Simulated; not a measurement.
# linear Co chain under tension and compression

Wanted: energy, moment and open channels of the linear Co chain from 12 % compression to 30 % stretch.

Method: DFT PBEsol, plane waves, PAW; relaxation of a chain's period, in the first sound run; inputs show where later runs differ.

## Step 1: The structure

The cell holds 1 atom: 1 Co. Cell: a = 7.500 Å, b = 7.500 Å, c = 2.344 Å, α = 90.0°, β = 90.0°, γ = 90.0°. Vacuum lies along a and b. The structure's axis is c.

## Step 2: Relaxation of atoms and period

Band widths follow the bond lengths, so the chain is relaxed first. The atoms and the third cell vector are free; the box across stays fixed as vacuum. Moments are seeded so that a magnetic state can form if it lies lower. A Fermi-Dirac smearing is set since the result may be a metal. The pressure printed is a third of the stress's trace over the whole box, vacuum included; only the stress along the axis is relaxed.

File input.yaml:

```yaml
crystal:
  lattice:
    - [7.5, 0.0, 0.0]
    - [0.0, 7.5, 0.0]
    - [0.0, 0.0, 2.3436]
  atoms:
    - { symbol: Co, position: [0.5, 0.5, 0.0], spin: 2.0 }
magnetization:
  spin_polarized: true
kpoints:
  mp_grid: { grid: [1, 1, 35] }
scf:
  occupations: { method: fermi_dirac, width: 0.05 }
hamiltonian:
  xc: pbesol
relax:
  cell: { fix: [a, b, alpha, beta, gamma] }
  max_steps: 60
```

Launch:

```console
$ dft run input.yaml --threads 4 --pin off --max-ram 8192MiB --backend cpu --events-out ev --progress --plain --runs-dir out
```

Numbers of over 12 decimals in the logs are rounded to 6 here.

What it wrote:

```text
Engine: dft, aarch64-unknown-linux-gnu
Pseudopotentials: kind: paw
Pseudopotential: Co, paw, valence charge 17, recommended cutoff 420 eV (normal), Co.paw
Functional definition: PBEsol
  exchange = pbesol_x
  correlation = pbesol_c
Crystal: 1 atoms, lattice volume = 131.827 Å³
Basis set: ecut = 420 eV, 2551 PW (Γ), exchange–correlation on 108×108×32 points (8 copies of the dense FFT grid, shifted against one another)
Bands: 14, of which v1, the nominal top of the filled ones, is band 9 counted from 1 (8 counted from 0)
Symmetry: 16 space group operations
Space group: P4/mmm (ITA 123), of the structure as read, at distance tolerance 5.1e-5 Å
Magnetic group: BNS 123.339 (UNI 999), of the structure as read, at distance tolerance 5.1e-5 Å
k-points: 18 of 35
Non-local potential: Co, projectors of the file, l = 0: 3, l = 1: 2, l = 2: 3, l = 3: 1
PAW form: soft (Blöchl's): semilocal exchange-correlation on the pseudo side does not see the compensation charge
PAW frozen core: Co, regenerated for the run's functional, and the local potential with it (the file was generated under x = pbe(κ = 0.804, μ = 0.219515), c = pbe(β = 0.066725))
PAW one-centre angular grid: Co, 590 points (default); XC on 64 Gauss nodes
Initial density: superposition of atomic densities (neutral atoms: chi_scale 0, normalization atom)
Starting moments: Σ|m| = 2 μB on 1 of 1 site
Initial wavefunctions: pseudopotential atomic-orbital guess
Functional: x = pbesol(κ = 0.804, μ = 0.123457), c = pbesol(β = 0.046)
SCF iter   1: F=—  HF=-5088.304578 eV  |F-HF|=—  |Δ(HF+E_count)|=         —  Δρ=3.06e-2 (↑3.06e-2 ↓9.85e-3)  dr2=1.13e0  dr2_m=3.95e-1  M=2.334 μB ∫|m|=2.340 μB  β_m=0.30  ethr=3.10e-3  ⟨swp⟩=5.4  Hψ=2934  notcnv=0
Mixer restart at iter 1: flushing history
preconditioner: auto → LDOS  [metal: Δε(μ)=0.033 eV  Ē_g=6.231 eV  σ=0.050 eV  W_gap=0.16  n_scr=20 (ndim 8)  ℏωp=9.7 eV  f_vac=0.695  D(μ)=4.24/eV (n_scr^D=24)]
spin=Collinear: LDOS preconditioning applied to the charge; magnetization (m = ρ↑ − ρ↓) channel mixes plain (no charge-response kernel on spin).
SCF iter   2: F=—  HF=-5088.717852 eV  |F-HF|=—  |Δ(HF+E_count)|=   4.13e-1  Δρ=1.73e-2 (↑1.73e-2 ↓1.08e-2)  dr2=3.39e-1  dr2_m=2.10e-1  M=2.344 μB ∫|m|=2.355 μB  β_m=0.53  ethr=3.10e-3  ⟨swp⟩=2.5  Hψ=1134  notcnv=0  defer=7
SCF iter   3: F=—  HF=-5089.164155 eV  |F-HF|=—  |Δ(HF+E_count)|=   4.46e-1  Δρ=3.25e-3 (↑3.25e-3 ↓2.15e-3)  dr2=1.93e-2  dr2_m=5.56e-3  M=2.314 μB ∫|m|=2.339 μB  β_m=0.60  ethr=2.00e-3  ⟨swp⟩=3.0  Hψ=949  notcnv=0  defer=7
SCF iter   4: F=—  HF=-5089.207816 eV  |F-HF|=—  |Δ(HF+E_count)|=         —  Δρ=1.41e-3 (↑1.41e-3 ↓1.04e-3)  dr2=2.20e-3  dr2_m=4.90e-4  M=2.308 μB ∫|m|=2.334 μB  β_m=0.60  ethr=1.14e-4  ⟨swp⟩=2.4  Hψ=1071  notcnv=0  defer=7
Mixer restart at iter 4: flushing history
SCF iter   5: F=—  HF=-5089.396850 eV  |F-HF|=—  |Δ(HF+E_count)|=         —  Δρ=1.96e-2 (↑9.78e-4 ↓1.96e-2)  dr2=7.33e-2  dr2_m=1.18e-1  M=2.311 μB ∫|m|=2.334 μB  β_m=1.00  ethr=1.29e-5  ⟨swp⟩=2.1  Hψ=629  notcnv=0  defer=7
Mixer restart at iter 5: flushing history
SCF iter   6: F=—  HF=-5089.256977 eV  |F-HF|=—  |Δ(HF+E_count)|=   1.40e-1  Δρ=9.90e-4 (↑7.51e-4 ↓9.90e-4)  dr2=3.72e-4  dr2_m=7.60e-4  M=2.311 μB ∫|m|=2.333 μB  β_m=0.60  ethr=2.94e-4  ⟨swp⟩=2.7  Hψ=990  notcnv=0  defer=7
SCF iter   7: F=—  HF=-5089.257800 eV  |F-HF|=—  |Δ(HF+E_count)|=   8.23e-4  Δρ=6.92e-4 (↑3.18e-4 ↓6.92e-4)  dr2=1.78e-4  dr2_m=2.78e-4  M=2.311 μB ∫|m|=2.331 μB  β_m=0.80  ethr=2.19e-6  ⟨swp⟩=2.7  Hψ=1195  notcnv=0  defer=8
SCF iter   8: F=—  HF=-5089.258299 eV  |F-HF|=—  |Δ(HF+E_count)|=   4.99e-4  Δρ=3.82e-4 (↑3.82e-4 ↓3.23e-4)  dr2=3.22e-4  dr2_m=2.15e-6  M=2.311 μB ∫|m|=2.332 μB  β_m=0.64  ethr=1.05e-6  ⟨swp⟩=2.0  Hψ=990  notcnv=0  defer=8
SCF iter   9: F=—  HF=-5089.258217 eV  |F-HF|=—  |Δ(HF+E_count)|=   8.23e-5  Δρ=4.96e-5 (↑4.96e-5 ↓4.41e-5)  dr2=7.68e-7  dr2_m=2.37e-6  M=2.311 μB ∫|m|=2.331 μB  β_m=0.82  ethr=1.05e-6  ⟨swp⟩=2.6  Hψ=910  notcnv=0  defer=8
SCF iter  10: F=—  HF=-5089.258218 eV  |F-HF|=—  |Δ(HF+E_count)|=   1.53e-6  Δρ=1.23e-5 (↑6.19e-6 ↓1.23e-5)  dr2=3.44e-8  dr2_m=7.92e-8  M=2.311 μB ∫|m|=2.331 μB  β_m=0.82  ethr=4.52e-9  ⟨swp⟩=2.1  Hψ=938  notcnv=0  defer=8
SCF iter  11: F=-5089.258218 eV  HF=-5089.258218 eV  |F-HF|=1.00e-8  |Δ(HF+E_count)|=   6.38e-8  Δρ=1.33e-6 (↑1.33e-6 ↓1.25e-6)  dr2=1.42e-9  dr2_m=1.26e-9  M=2.311 μB ∫|m|=2.331 μB  ethr=2.03e-10  ⟨swp⟩=1.8  Hψ=1616  notcnv=0
SCF 1 converged in 11 iterations: F = -5089.258218 eV  dr2 = 1.42e-9
  greatest PAW one-centre occupation: 1.003 electrons in one spin orbital (limit 2), on the Co atom at site 0 (counted from 0), in its partial waves of l = 1
relax step   1: F+E_penalty+E_count = -5089.25821823 eV  Δ(F+E_penalty+E_count) = +0.000e0 eV  max|allowed force component| = 0.000e0 eV/Å  Δτ_max = 0.0000 Å  P = -1.012 GPa  Ω = 131.827 Å³  fix = [a, b, alpha, beta, gamma]  reactions: a -0.144, b -0.144 GPa  (11 SCF iters, dr2 threshold 1.00e-7 eV, accepted)
Crystal: 1 atoms, lattice volume = 128.447 Å³
Basis set: ecut = 420 eV, 2511 PW (Γ), exchange–correlation on 108×108×32 points (8 copies of the dense FFT grid, shifted against one another)
Initial density: handed on by an earlier stage of this run
Starting moments: Σ|m| = 2 μB on 1 of 1 site; this step starts from the density that it was given
Initial wavefunctions: those handed on with the density
iter 1 solved again at ethr=1.27e-5 eV; its pass at ethr=3.10e-3 eV (dr2=2.17e-3 eV) is discarded
SCF iter   1: F=—  HF=-5089.307919 eV  |F-HF|=—  |Δ(HF+E_count)|=         —  Δρ=1.30e-3 (↑6.55e-4 ↓1.30e-3)  dr2=2.60e-3  dr2_m=2.54e-4  M=2.310 μB ∫|m|=2.329 μB  β_m=0.65  ethr=1.27e-5  ⟨swp⟩=2.4  Hψ=3436  notcnv=0
preconditioner: auto → Resta (q_TF=auto, 1.948 Å⁻¹)  ε∞=3.5  [insulator: Δε(μ)=0.142 eV  Ē_g=6.275 eV  σ=0.050 eV  W_gap=0.61  n_scr=20 (ndim 8)  ℏωp=9.8 eV  f_vac=0.719  D(μ)=1.53/eV (n_scr^D=8)  ε∞_Penn≈3.5  vacuum switching on, ρ_ref=2.9e-3 e/Å³]
spin=Collinear: Resta preconditioning applied to the charge; magnetization (m = ρ↑ − ρ↓) channel mixes plain (no charge-response kernel on spin).
SCF iter   2: F=—  HF=-5089.307349 eV  |F-HF|=—  |Δ(HF+E_count)|=   5.71e-4  Δρ=1.08e-3 (↑1.08e-3 ↓8.13e-4)  dr2=2.53e-3  dr2_m=4.16e-5  M=2.308 μB ∫|m|=2.326 μB  β_m=0.36  ethr=1.27e-5  ⟨swp⟩=2.0  Hψ=1006  notcnv=0
SCF iter   3: F=—  HF=-5089.307421 eV  |F-HF|=—  |Δ(HF+E_count)|=   7.20e-5  Δρ=2.93e-4 (↑2.48e-4 ↓2.93e-4)  dr2=2.66e-4  dr2_m=2.75e-5  M=2.308 μB ∫|m|=2.326 μB  β_m=0.60  ethr=1.27e-5  ⟨swp⟩=2.0  Hψ=733  notcnv=0
[...]
SCF iter  14: F=—  HF=-5089.375078 eV  |F-HF|=—  |Δ(HF+E_count)|=   2.59e-6  Δρ=2.64e-5 (↑3.05e-6 ↓2.64e-5)  dr2=2.55e-7  dr2_m=1.80e-7  M=2.202 μB ∫|m|=2.234 μB  β_m=0.68  ethr=2.51e-9  ⟨swp⟩=2.8  Hψ=978  notcnv=0  defer=5
SCF iter  15: F=—  HF=-5089.375078 eV  |F-HF|=—  |Δ(HF+E_count)|=   6.69e-7  Δρ=6.87e-6 (↑2.02e-6 ↓6.87e-6)  dr2=2.70e-8  dr2_m=1.21e-8  M=2.202 μB ∫|m|=2.234 μB  β_m=0.84  ethr=1.50e-9  ⟨swp⟩=2.0  Hψ=785  notcnv=0  defer=5
SCF iter  16: F=-5089.375078 eV  HF=-5089.375078 eV  |F-HF|=1.59e-9  |Δ(HF+E_count)|=   4.23e-8  Δρ=8.44e-7 (↑7.32e-7 ↓8.44e-7)  dr2=1.63e-9  dr2_m=3.21e-11  M=2.202 μB ∫|m|=2.234 μB  ethr=1.59e-10  ⟨swp⟩=2.5  Hψ=1826  notcnv=0
SCF 3 converged in 16 iterations: F = -5089.375078 eV  dr2 = 1.63e-9
  greatest PAW one-centre occupation: 1.004 electrons in one spin orbital (limit 2), on the Co atom at site 0 (counted from 0), in its partial waves of l = 1
relax step   3: F+E_penalty+E_count = -5089.37507827 eV  Δ(F+E_penalty+E_count) = -6.673e-2 eV  max|allowed force component| = 0.000e0 eV/Å  Δτ_max = 0.0000 Å  P = -0.484 GPa  Ω = 122.021 Å³  energy of the carried Pulay correction = +9.671e-4 eV  fix = [a, b, alpha, beta, gamma]  reactions: a -0.128, b -0.128 GPa  (16 SCF iters, dr2 threshold 1.00e-7 eV, accepted)
[...]
relax step   4: F+E_penalty+E_count = -5089.35855887 eV  Δ(F+E_penalty+E_count) = +1.652e-2 eV  max|allowed force component| = 0.000e0 eV/Å  Δτ_max = 0.0000 Å  P = +0.697 GPa  Ω = 115.594 Å³  energy of the carried Pulay correction = +1.642e-3 eV  fix = [a, b, alpha, beta, gamma]  (8 SCF iters, dr2 threshold 1.00e-7 eV, rejected (line search))
[...]
relax step   5: F+E_penalty+E_count = -5089.38495710 eV  Δ(F+E_penalty+E_count) = -9.879e-3 eV  max|allowed force component| = 0.000e0 eV/Å  Δτ_max = 0.0000 Å  P = -0.149 GPa  Ω = 119.847 Å³  energy of the carried Pulay correction = +1.192e-3 eV  fix = [a, b, alpha, beta, gamma]  reactions: a -0.127, b -0.127 GPa  (12 SCF iters, accepted)
[...]
relax step   6: F+E_penalty+E_count = -5089.38522715 eV  Δ(F+E_penalty+E_count) = -2.700e-4 eV  max|allowed force component| = 0.000e0 eV/Å  Δτ_max = 0.0000 Å  P = -0.077 GPa  Ω = 119.427 Å³  energy of the carried Pulay correction = +1.235e-3 eV  fix = [a, b, alpha, beta, gamma]  reactions: a -0.127, b -0.127 GPa  (6 SCF iters, dr2 threshold 9.40e-8 eV, accepted)
Basis set: ecut = 420 eV, 2335 PW (Γ), exchange–correlation on 108×108×30 points (8 copies of the dense FFT grid, shifted against one another)
Initial wavefunctions: pseudopotential atomic-orbital guess (no wavefunctions were taken with the density)
iter 1 solved again at ethr=2.88e-7 eV; its pass at ethr=3.10e-3 eV (dr2=4.89e-5 eV) is discarded
SCF iter   1: F=—  HF=-5089.384265 eV  |F-HF|=—  |Δ(HF+E_count)|=         —  Δρ=9.14e-5 (↑7.20e-5 ↓9.14e-5)  dr2=3.27e-6  dr2_m=4.19e-7  M=2.199 μB ∫|m|=2.224 μB  β_m=0.65  ethr=2.88e-7  ⟨swp⟩=3.1  Hψ=4292  notcnv=0
preconditioner: auto → LDOS  [metal: Δε(μ)=0.073 eV  Ē_g=6.753 eV  σ=0.050 eV  W_gap=0.32  n_scr=8 (ndim 8)  ℏωp=10.2 eV  f_vac=0.726  D(μ)=2.22/eV (n_scr^D=12)]
spin=Collinear: LDOS preconditioning applied to the charge; magnetization (m = ρ↑ − ρ↓) channel mixes plain (no charge-response kernel on spin).
SCF iter   2: F=—  HF=-5089.384265 eV  |F-HF|=—  |Δ(HF+E_count)|=   4.85e-7  Δρ=2.95e-5 (↑2.16e-5 ↓2.95e-5)  dr2=6.77e-7  dr2_m=5.97e-8  M=2.199 μB ∫|m|=2.224 μB  β_m=0.62  ethr=1.92e-8  ⟨swp⟩=2.4  Hψ=794  notcnv=0
SCF iter   3: F=—  HF=-5089.384265 eV  |F-HF|=—  |Δ(HF+E_count)|=   1.13e-7  Δρ=1.58e-5 (↑1.06e-5 ↓1.58e-5)  dr2=3.18e-7  dr2_m=1.04e-8  M=2.199 μB ∫|m|=2.224 μB  β_m=0.55  ethr=3.98e-9  ⟨swp⟩=2.4  Hψ=758  notcnv=0
SCF iter   4: F=—  HF=-5089.384265 eV  |F-HF|=—  |Δ(HF+E_count)|=   2.19e-8  Δρ=3.67e-6 (↑2.19e-6 ↓3.67e-6)  dr2=5.76e-9  dr2_m=7.93e-9  M=2.199 μB ∫|m|=2.224 μB  β_m=0.78  ethr=1.87e-9  ⟨swp⟩=2.2  Hψ=699  notcnv=0
SCF iter   5: F=—  HF=-5089.384265 eV  |F-HF|=—  |Δ(HF+E_count)|=   3.83e-8  Δρ=2.09e-6 (↑2.09e-6 ↓1.02e-6)  dr2=6.89e-9  dr2_m=3.27e-10  M=2.199 μB ∫|m|=2.224 μB  β_m=0.62  ethr=3.39e-11  ⟨swp⟩=2.1  Hψ=825  notcnv=0
SCF iter   6: F=—  HF=-5089.384265 eV  |F-HF|=—  |Δ(HF+E_count)|=   1.72e-9  Δρ=9.03e-7 (↑9.03e-7 ↓3.17e-7)  dr2=1.16e-9  dr2_m=1.07e-10  M=2.199 μB ∫|m|=2.224 μB  β_m=0.73  ethr=3.39e-11  ⟨swp⟩=2.1  Hψ=660  notcnv=0
SCF iter   7: F=—  HF=-5089.384265 eV  |F-HF|=—  |Δ(HF+E_count)|=  3.27e-11  Δρ=1.14e-7 (↑1.14e-7 ↓9.71e-8)  dr2=2.33e-11  dr2_m=1.55e-12  M=2.199 μB ∫|m|=2.224 μB  β_m=0.65  ethr=6.81e-12  ⟨swp⟩=2.2  Hψ=718  notcnv=0
SCF iter   8: F=-5089.384265 eV  HF=-5089.384265 eV  |F-HF|=0.00e0  |Δ(HF+E_count)|=   2.34e-9  Δρ=2.80e-8 (↑1.56e-8 ↓2.80e-8)  dr2=2.04e-13  dr2_m=3.80e-13  M=2.199 μB ∫|m|=2.224 μB  ethr=1.00e-12  ⟨swp⟩=4.1  Hψ=1897  notcnv=0
SCF 7 converged in 8 iterations: F = -5089.384265 eV  dr2 = 2.04e-13
relax step   7: F+E_penalty+E_count = -5089.38426509 eV  Δ(F+E_penalty+E_count) = +9.621e-4 eV  max|allowed force component| = 0.000e0 eV/Å  Δτ_max = 0.0000 Å  P = -0.080 GPa  Ω = 119.427 Å³  fix = [a, b, alpha, beta, gamma]  reactions: a -0.129, b -0.129 GPa  stress off target by 1.75e-2 GPa on what of the cell is left free  SCF on the basis re-selected at this cell (its energy is not comparable with the rows above)  (8 SCF iters)
basis re-selected at this cell: Δ(F+E_penalty+E_count) = +9.621e-4 eV, ΔP = -0.003 GPa vs the last step (what re-selecting the basis moved, of the pressure what is left beyond the Pulay correction that the steps carried, after the strain that the cell walked since its last selection, with what the two solves' SCF thresholds leave and, on support functions, any second-order correction that the steps lacked; it is no measure of the basis error at this ecutwfc). The dense FFT grid was sized anew with the basis: this SCF ran on 54×54×15 points, the steps before it on 54×54×16, so part of this shift can come from that change (see relax.cell in the input reference). [rest of the remark cut]
SCF converged after 8 iterations
Magnetization: 2.1994 μB (9.5997 up, 7.4003 down)
Absolute magnetization: 2.2236 μB (∫|ρ↑−ρ↓|, with the PAW one-centre terms)
Spin contamination: 0.0140 ħ² per cell (⟨S²⟩ above its minimum at these occupations)
Per-site moments (μB) at R_I (Å): [(2.021811, 0.875798)]
Free energy (F): -5089.384265 eV
Harris-Foulkes:  -5089.384265 eV  (|F-HF|=0.00e0)
Internal energy: -5089.365819 eV  (E = F + TS)
E sigma→0 (E₀):  -5089.375042 eV
Entropy (-TS):   -0.018446 eV (-18.446 meV/atom)
Fermi energy:    -2.499915 eV
--- Per-component energies (eV) ---
  E_band       = -595.420928
  E_kinetic    = 451.958845
  E_local      = -7269.776152  (includes V_loc(G=0)·N_el)
  E_nonlocal   = 466.387816
  E_hartree    = 3227.991961
  E_xc         = -152.949979
  E_vxc        = -198.044570  (∫ρ·V_xc dr)
  E_paw        = -1490.813250  (= ΣΔE_a)
  E_vpaw       = -501.930875  (= ΣTr[D̂ρ^β])
  E_aug_tail   = 0.000061  (compensation charges beyond the density's cutoff)
  E_ewald      = -322.353539
  E_core_change = 0.188419  (= ΣΔE_core)
  E_smearing   = -0.018446  (= −TS)
  E_closure    = 0.000000  (closes the sum)
  Σ components = -5089.384265   (vs F -5089.384265, Δ=0.00e0)
--- Forces (eV/Å), atoms counted from 1 ---
  atom   1  Co     0.00000000     0.00000000     0.00000000
  max |Σ_I F_I| component: 0.00e0 eV/Å
--- Stress (GPa, compression-positive) ---
       -0.128934       0.000000       0.000000
        0.000000      -0.128934       0.000000
        0.000000       0.000000       0.017515
  P = ⅓ Tr σ = -0.0801 GPa (-0.801 kbar)
--- Relaxed structure (6 steps of the walk, 5 accepted, 1 SCFs on fresh bases) ---
  F+E_penalty+E_count = -5089.38426509 eV   max|allowed force component| = 0.000e0 eV/Å   (the final SCF, on the basis selected at the relaxed cell)
  cell:  # Å, volume = 119.4270 Å³
    - [7.5, 0.0, 0.0]
    - [0.0, 7.5, 0.0]
    - [0.0, 0.0, 2.123147]
  atoms:
    - { symbol: Co, position: [0.5, 0.5, 0.0] }
```

The job ended after 10 s (4 threads of Arm Neoverse V1, shared host; peak memory 0.4 GiB; 36 s of CPU time).

The steps of the relaxation:

| step | energy less that of the first step (eV) | largest force component (eV/Å) | pressure (GPa) | volume (Å³) |
| --- | --- | --- | --- | --- |
| 1 | 0.0000 | 0.0000 | -1.01 | 131.83 |
| 2 | -0.0501 | 0.0000 | -0.74 | 128.45 |
| 3 | -0.1169 | 0.0000 | -0.48 | 122.02 |
| 4 | -0.1003 | 0.0000 | 0.70 | 115.59 |
| 5 | -0.1267 | 0.0000 | -0.15 | 119.85 |
| 6 | -0.1270 | 0.0000 | -0.08 | 119.43 |
| 7* | -0.1260 | 0.0000 | -0.08 | 119.43 |

Relaxation steps marked * repeat the geometry before them on a plane-wave basis chosen anew for their cell, so energy and pressure can jump there. Relaxation step 4 was tried and not accepted.

| cell as run | before | after | change |
| --- | --- | --- | --- |
| c (Å) | 2.344 | 2.123 | -9.4 % |

Final coordinates:

```xyz
1
Lattice="7.5000 0.0000 0.0000 0.0000 7.5000 0.0000 0.0000 0.0000 2.1231" Properties=species:S:1:pos:R:3
Co    3.7500    3.7500    0.0000
```

This step gave:

```
energy at zero smearing    : -5089.3750 eV
total moment               : 2.199 μB
absolute moment            : 2.224 μB
cell length along the wire : 2.123 Å
```

Site moment by atom:

| atom | site moment (μB) |
| --- | --- |
| Co1 | 2.02 |

The cell's length comes to 2.123 Å with an absolute moment of 2.22 μB a cell.

(Continued in part 2 of 3.)

[Logs are printed without paths, hosts, clocks, repeated set-up lines and the standing remarks that a program may print on its own settings, such as how far it seeks lower states.]

[Hosts, paths, dates, database ids (printed as entryN), source tags and the programs' standing remarks are cut or masked in the printed files.]
